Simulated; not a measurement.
Property card for TaRu₅

The calculation used DFT PBE, scalar-relativistic, plane waves, PAW.

Cutoff 420 eV; k points 14×14×4 on the computed 6-atom cell (Γ-centred); Gaussian smearing, width 0.10 eV; no spin polarisation.

The structure is relaxed at this level of theory with its symmetry kept, and needn't be the ground state of this composition.

```cif
data_structure
_symmetry_space_group_name_H-M 'P 1'
_symmetry_Int_Tables_number 1
_cell_length_a 2.7419
_cell_length_b 2.7419
_cell_length_c 11.6261
_cell_angle_alpha 90.000
_cell_angle_beta 90.000
_cell_angle_gamma 90.000
_cell_volume 87.41
loop_
_atom_site_label
_atom_site_type_symbol
_atom_site_fract_x
_atom_site_fract_y
_atom_site_fract_z
_atom_site_occupancy
Ta1 Ta 0.50000 0.50000 0.50000 1
Ru1 Ru 0.00000 0.00000 0.68138 1
Ru2 Ru 0.50000 0.50000 0.83549 1
Ru3 Ru 0.00000 0.00000 0.00000 1
Ru4 Ru 0.50000 0.50000 0.16451 1
Ru5 Ru 0.00000 0.00000 0.31862 1
```

```json
{
  "Space group": "P4/mmm (No. 123)",
  "Volume per atom": "14.57 Å³",
  "Formation energy from the elements' standard states (uncorrected)": "+0.048 eV/atom",
  "Kohn–Sham band gap": "none (metal)",
  "Density of states at the Fermi level": "5.7 states/eV per cell",
  "Orbital (Löwdin) character within 0.5 eV of the Fermi level": "Ru 4d 82 %, Ta 5d 11 %",
  "Bader charge by site (e)": "Ta (1 in the cell) 0.81, Ru (2 in the cell) -0.40, Ru (2 in the cell) 0.00, Ru (1 in the cell) -0.02"
}
```

Spin-orbit coupling is left out, which matters for the bands of heavy elements.

Another cell of TaRu5 relaxed alike, in P-62m, lies 144 meV/atom lower, so this cell isn't the stable form at this level.

The cell was found from a structure generator's guess, not taken from experiment. Löwdin shares on free-atom orbitals overweight diffuse shells.

Wall-clock times with 6 atoms in the input, where recorded: PBE single point, 2.4 min; PBE cell relaxation (2 runs), 2 to 3.9 min each. They ran on one thread of AMD EPYC 7R43 (Zen 3). Launch command: `dft run input.yaml --threads 1 --pin off --max-ram 2560MiB --backend cpu --events-out ev --progress --plain --runs-dir out`. The times give a sense of scale, and aren't a controlled comparison. The hosts were shared, and the program was a development build.
